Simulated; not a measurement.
Theory: DFT PBE, scalar-relativistic, plane waves, PAW. All cells share a 420 eV cutoff and Γ-centred k meshes spaced at most about 0.3 Å⁻¹ (2π included). No spin polarisation in the final relaxations.

These are static total energies at zero pressure. All come from trial cells, and lower structures may exist.

Question: Order these relaxed structures of Be₂ZnTe₃ by energy, lowest first, with the energy over the lowest of them.
A.

Space group P3m1 (No. 156). a = 4.126 Å, b = 4.126 Å, c = 10.146 Å, α = 90.00°, β = 90.00°, γ = 120.00°
```tsv
atom	site	symmetry	x	y	z
Be	1b	3m.	0.3333	0.6667	0.9926
Be	1c	3m.	0.6667	0.3333	0.6740
Zn	1a	3m.	0.0000	0.0000	0.3363
Te	1c	3m.	0.6667	0.3333	0.9160
Te	1a	3m.	0.0000	0.0000	0.5978
Te	1b	3m.	0.3333	0.6667	0.2333
```

B.

Space group I-4m2 (No. 119). a = 4.112 Å, b = 4.112 Å, c = 17.633 Å, α = 90.00°, β = 90.00°, γ = 90.00°
```tsv
atom	site	symmetry	x	y	z
Be	4e	2mm.	0.5000	0.5000	0.1712
Zn	2a	-4m2	0.0000	0.0000	0.0000
Te	4f	2mm.	0.0000	0.5000	0.0936
Te	2d	-4m2	0.5000	0.0000	0.2500
```

Answer: B (0 meV/atom), A (10 meV/atom). Forms: B Be and Zn ordered on zinc blende sites, I-4m2; A Be and Zn ordered on zinc blende sites, P3m1. Counting Te atoms around Be and Zn (those within 1.25 times the shortest such distance or 1.15 times the sum of covalent radii, 1.27 where that leaves under three): B has Be 4, Zn 4; A has Be 4, Zn 4.

These runs have no spin–orbit coupling, which can matter for Te. Cells relaxed within their symmetry can be saddle points. Some candidate types were left out of the draw beforehand, so a known form may be missing.

Of two of the runs behind this (PBE cell relaxation; inputs of 6 atoms), the shorter took 4.4 min of wall time and the longer 5.8 min, on one thread of Intel Xeon at 2.5 GHz (Skylake/Cascade Lake). Launch command: `dft run input.yaml --threads 1 --pin off --max-ram 2560MiB --backend cpu --events-out ev --progress --plain --runs-dir out`. The hosts were shared, and the program was a development build.
